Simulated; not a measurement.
The elements of this relaxed trial crystal are hidden behind letters.

```
lattice vectors (Å)
  -1.5589    1.5589   10.7181
   1.5589   -1.5589   10.7181
   1.5589    1.5589  -10.7181
fractional positions
X 0.8930 0.8930 0.0000
X 0.5000 0.5000 0.0000
X 0.1070 0.1070 0.0000
Z 0.7035 0.7035 0.0000
Z 0.2965 0.2965 0.0000
Q 0.0000 0.0000 0.0000
Q 0.6076 0.6076 0.0000
Q 0.2064 0.2064 0.0000
Q 0.7936 0.7936 0.0000
Q 0.3924 0.3924 0.0000
```

Computed with an electronic-structure code, DFT PBE, scalar-relativistic, plane waves, PAW. Settings of the last relaxation (10-atom cell): 420 eV, 16×16×16 k points, Gaussian smearing of 0.01 eV, no spin polarisation.

| Item | Value |
| --- | --- |
| Space group | I4/mmm (No. 139) |
| Conventional cell | a = 3.118 Å, c = 21.436 Å |
| Volume per atom | 10.42 Å³ |
| Density | 4.13 g/cm³ |
| Energy over the elements | −1.533 eV/atom |
| Gap on the 16×16×16 mesh of the 10-atom cell | 0.15 eV |

Energies are uncorrected and count from the elements' standard states at the same level.

Problem. X is a d-block element of period 4, Z is a p-block element of period 3 and Q is a p-block element of period 2. Which elements are they?

Solution. X = Sc, Z = Al, Q = N, so the formula is Sc3Al2N5. Density times volume gives a mean mass of 4.13 × 10.42/1.6605 = 25.9 u per atom, and this set has 25.9 u. Sc on a site of symmetry 4mm is surrounded by 6 N at 2.13–2.29 Å, 4 Al at 3.02 Å and 8 Sc at 3.12–3.18 Å; Al is surrounded by 1 N at 1.93 Å, 1 N at 2.06 Å, 4 N at 2.21 Å, 8 Al at 2.97–3.12 Å and 4 Sc at 3.02 Å; around N on a site of symmetry 4/mmm lie 6 Sc at 2.20–2.29 Å; 3 more sites not described. Other sets within the hints have nearly the same mass, so mass alone doesn't settle it; this one was computed.

Kohn–Sham gaps at this level usually fall short of measured ones. A structure relaxed within its symmetry needn't be a true minimum.

Wall-clock times with 10 atoms in the input, where recorded: PBE single point, 12 s; PBE cell relaxation (2 runs), 1.7 to 2.5 min each. They ran on 4 threads of Intel Xeon at 2.5 GHz (Skylake/Cascade Lake). Launch command: `dft run input.yaml --threads 4 --pin off --max-ram 8192MiB --backend cpu --events-out ev --progress --plain --runs-dir out`. The times give a sense of scale, and aren't a controlled comparison. The hosts were shared, so the times are rough. The program was a development build.
